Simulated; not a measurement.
The calculation used DFT PBE, scalar-relativistic, plane waves, PAW. Settings: cutoff 420 eV, Γ-centred meshes spaced at most about 0.3 Å⁻¹, and about 0.25 Å⁻¹ or finer for metals (2π included), Gaussian smearing. No spin polarisation in the final relaxations.

These are static total energies at zero pressure. All come from trial cells, and lower structures may exist.

Question: Order these relaxed structures of ZrAl3N4 by energy, lowest first, with the energy over the lowest of them.
A.

```
Zr Al N
1.0
     3.16516    0.00000    0.00000
     0.00000    3.16516    0.00000
     0.00000    0.00000    9.44039
Zr Al N
1 3 4
Direct
  0.50000 0.50000 0.00000
  0.00000 0.00000 0.72831
  0.00000 0.00000 0.27169
  0.50000 0.50000 0.50000
  0.50000 0.00000 0.84367
  0.00000 0.50000 0.15633
  0.50000 0.00000 0.38557
  0.00000 0.50000 0.61443
```

B.

```
Zr Al N
1.0
    -2.15985    2.15985    4.17776
     2.15985   -2.15985    4.17776
     2.15985    2.15985   -4.17776
Zr Al N
1 3 4
Direct
  0.50000 0.50000 0.00000
  0.25000 0.75000 0.50000
  0.00000 0.00000 0.00000
  0.75000 0.25000 0.50000
  0.00000 0.50000 0.50000
  0.76793 0.76793 0.00000
  0.50000 0.00000 0.50000
  0.23207 0.23207 0.00000
```

C.

```
Zr Al N
1.0
     3.05179   -4.22920    0.00000
     3.05179    4.22920    0.00000
     0.00000    0.00000    2.96760
Zr Al N
1 3 4
Direct
  0.50000 0.50000 0.50000
  0.00000 0.50000 0.00000
  0.50000 0.00000 0.00000
  0.00000 0.00000 0.50000
  0.77586 0.77586 0.00000
  0.22414 0.22414 0.00000
  0.75995 0.24005 0.50000
  0.24005 0.75995 0.50000
```

D.

```
Zr Al N
1.0
     2.94418    0.00000    0.00000
    -1.47209    2.54974    0.00000
     0.00000    0.00000   10.46001
Zr Al N
1 3 4
Cartesian
  0.0000 1.6998 0.0000
  0.0000 1.6998 5.2300
  1.4721 0.8499 2.6884
  1.4721 0.8499 7.7716
  0.0000 0.0000 8.9821
  0.0000 0.0000 3.9652
  0.0000 0.0000 1.4779
  0.0000 0.0000 6.4948
```

Answer: A (0 meV/atom), C (89 meV/atom), B (163 meV/atom), D (372 meV/atom). Forms: A Zr and Al ordered on zinc blende sites, P-4m2; C Zr and Al ordered on rock salt sites, Cmmm; B Zr and Al ordered on rock salt sites, I4/mmm; D P-6m2. Counting N atoms around Al and Zr (those within 1.25 times the shortest such distance or 1.15 times the sum of covalent radii; a plus sign parts nearer from farther groups; a slash parts the counts of unlike sites): A has Zr 4, Al 4; C has Zr 6, Al 6; B has Zr 6, Al 2+4/6; D has Zr 6, Al 6.

A magnetic state wasn't ruled out in cells without spin, among them P-4m2. Cells relaxed within their symmetry can be saddle points. Some structure types and database cells were kept out of the candidates from the start, so a known form may be missing.

Cost: 4 of the runs behind this (PBE cell relaxation; inputs of 8 atoms) took 2 to 6 min of wall time each, on one thread of Intel Xeon at 2.5 GHz (Skylake/Cascade Lake). Launch command: `dft run input.yaml --threads 1 --pin off --max-ram 2560MiB --backend cpu --events-out ev --progress --plain --runs-dir out`. The hosts were shared, so the times are rough. The program was a development build.
